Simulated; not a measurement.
Theory: DFT PBE, scalar-relativistic, plane waves, PAW. Cutoff 420 eV, Γ-centred meshes of about 0.25 Å⁻¹ or finer for metals and 0.3 Å⁻¹ for insulators (2π included), Gaussian smearing. No spin polarisation.

A search over trial structures of Hf4N2O gave this relaxed cell.

```yaml
crystal:
  lattice:
    - [3.17878, 0.00000, 0.00000]
    - [-1.58939, 2.75291, 0.00000]
    - [0.00000, 0.00000, 10.79582]
  atoms:
    - { symbol: Hf, position: [0.66667, 0.33333, 0.86289] }
    - { symbol: Hf, position: [0.66667, 0.33333, 0.38098] }
    - { symbol: Hf, position: [0.33333, 0.66667, 0.13711] }
    - { symbol: Hf, position: [0.33333, 0.66667, 0.61903] }
    - { symbol: N, position: [0.00000, 0.00000, 0.74258] }
    - { symbol: N, position: [0.00000, 0.00000, 0.25742] }
    - { symbol: O, position: [0.00000, 0.00000, 0.00000] }
```

Problem. Is it a true minimum?

Solution. As far as tested, yes. The phonons at Γ show no imaginary mode. (Phonon run: 12×12×4 k mesh, Gaussian smearing of 0.10 eV.) After random moves of the atoms it relaxes back. Other q points weren't tested. The optical modes at Γ run from 54 to 505 cm⁻¹. Hf on its first site is surrounded by 3 N at 2.25 Å, 3 O at 2.36 Å and 9 Hf at 3.18–3.21 Å; Hf on its second site has 3 N at 2.27 Å and 12 Hf at 3.16–3.21 Å; N has 6 Hf at 2.25–2.27 Å; around O lie 6 Hf at 2.36 Å.

Spin–orbit coupling, which can matter for Hf, is left out. Phonons of metals hang on the k mesh and the smearing.

Wall times, where recorded: PBE cell relaxation (7 atoms), 3.1 min on one thread; PBE phonon run, 11 min on 3 threads. They ran on Arm Neoverse V1. Launch command of the longer: `dft run input.yaml --threads 3 --pin off --max-ram 7680MiB --backend cpu --events-out ev --progress --plain --runs-dir out`. Each time covers all that its run computed. The hosts were shared, and the program was a development build.
